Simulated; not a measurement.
# Charge transition levels of Hf started on a Si site in α-quartz SiO2

Supercell of 72 atoms (a = 9.902 Å, b = 9.902 Å, c = 10.886 Å, α = 90.00°, β = 90.00°, γ = 120.00°), the single k point (¼, ¼, ¼) without its symmetry partners, the program with PAW and plane waves, without spin–orbit coupling. Each charge state was relaxed with PBEsol; other functionals are single points on PBEsol atoms unless said otherwise; where several starts ran, each row takes the lowest. The valence top and gap of the host come from its small cell on a dense mesh, with the band extrema sought between the mesh points, lined up by the mean potential. Energies hold the monopole and alignment terms (assumed dielectric constant 4.5) and put the Fermi level at the host's valence top.

PBEsol (host gap 5.72 eV):

```csv
charge,energy less that of q = +1 (eV),moment (μB),nearest atoms to the placed atom or the middle of the vacant sites (Å)
+1*,0.000,1.0,"O 1.92, O 1.92, O 1.93, O 1.93"
0,-0.332,0 (no spin),"O 1.92, O 1.92, O 1.93, O 1.93"
−1,6.147,1.0,"O 1.98, O 1.98, O 1.99, O 1.99"
```

Where do the PBEsol transition levels lie? A level (q/q′) is [E(q′) − E(q)]/(q − q′).

Among the charges computed, from the valence top: (+1/0) at -0.33 eV (with a starred state), below the gap; (0/−1) at 6.48 eV, above the gap.

HSE06 (atoms relaxed with HSE06) (host gap 7.67 eV):

```tsv
charge	energy less that of q = 0 (eV)	moment (μB)	nearest atoms to the placed atom or the middle of the vacant sites (Å)
0	0.000	0 (no spin)	O 1.92, O 1.92, O 1.92, O 1.92
−1	7.886	1.0	O 1.99, O 1.99, O 2.00, O 2.00
```

Where do the HSE06 (atoms relaxed with HSE06) transition levels lie? A level (q/q′) is [E(q′) − E(q)]/(q − q′).

Among the charges computed, from the valence top: (0/−1) at 7.89 eV, above the gap.

HSE06 (host gap 7.67 eV):

| charge | energy less that of q = 0 (eV) | moment (μB) | nearest atoms to the placed atom or the middle of the vacant sites (Å) |
| --- | --- | --- | --- |
| 0 | 0.000 | 0 (no spin) | O 1.92, O 1.92, O 1.93, O 1.93 |
| −1 | 7.892 | 1.0 | O 1.98, O 1.98, O 1.99, O 1.99 |

Where do the HSE06 transition levels lie? A level (q/q′) is [E(q′) − E(q)]/(q − q′).

Among the charges computed, from the valence top: (0/−1) at 7.89 eV, above the gap.

By HSE06 the formation energies against the elements at the valence top are -0.65 eV (q = 0), 7.25 eV (q = −1). Which of these states is stable with the Fermi level 5.75 eV above the valence top?

E(q) + q·E_F gives -0.65 eV (q = 0), 1.50 eV (q = −1), so q = 0 (charges beyond the list could lie lower).

* the charge sits partly or wholly in a band of the host, so this cell can't place a level with this state, and a match or miss with it says little.

A level within a few tenths of an eV of an edge may be shallow, or near the edge only because that functional's gap is too small. A cell of this size at one k point can't place a shallow carrier.

Semilocal functionals tend to spread a hole or an electron that a hybrid traps, and a hybrid on PBEsol atoms lacks the distortion that traps it.

The alignment term reaches 0.35 eV here, and the levels are uncertain by a good part of that.

By PBEsol the host's top filled band at this k point lies 0.05 eV below the valence top and its lowest empty band 0.81 eV above the conduction edge. A charge in those bands shifts the levels by as much, and the point-charge term doesn't apply to it.

A level outside the gap means that one of its two charge states isn't stable for a Fermi level in the gap, in this cell.

Hafnium on the silicon site behaves as an isovalent substituent. Hf(IV), with an empty 5d shell, replaces Si(IV), so the neutral centre needs no compensating charge, and neither functional gives a clear acceptor level inside the gap. The added electron lengthens all four listed Hf–O distances, from about 1.92 Å to 1.98–2.00 Å. This suggests that it enters a state with Hf 5d character that is antibonding towards oxygen 2p. Relaxing the atoms with HSE06 barely moves the (0/−1) level, so the hybrid finds no markedly deeper trapping distortion here. With that level so close to the HSE06 conduction edge, however, whether hafnium can hold an electron in quartz remains open.

The negative formation energy of the neutral centre, -0.65 eV, probably reflects hafnium's stronger affinity for oxygen, which outweighs the strain of putting a large ion on a small tetrahedral site. Being referred to the elements, it doesn't show that hafnium dissolves in quartz rather than separating as hafnia or hafnon.

Wall-clock times, where recorded: PBEsol single point (5 runs, 2 to 72 atoms), 1.6 to 27 s each on 7 to 8 threads, plus one NVIDIA GB300 GPU for 3 of the runs; PBEsol relaxation (3 runs, 72 atoms), 5.2 to 13 s each on one NVIDIA GB200 GPU, with 8 threads; HSE06 single point (7 runs, 2 to 72 atoms), 3.9 s to 23 min each on 2 to 8 threads, plus one NVIDIA GB200 or GB300 GPU for 4 of the runs; HSE06 relaxation (4 runs, 72 atoms), 26 s to 4.6 min each on 7 to 8 threads, plus one NVIDIA GB200 or GB300 GPU for 3 of the runs. They ran on 2 to 8 threads of Arm Neoverse V2 (where recorded), plus one NVIDIA GB200 or GB300 GPU for 13 of the runs. Each time covers all that its run computed. Some machines were shared, and the program was a development build.
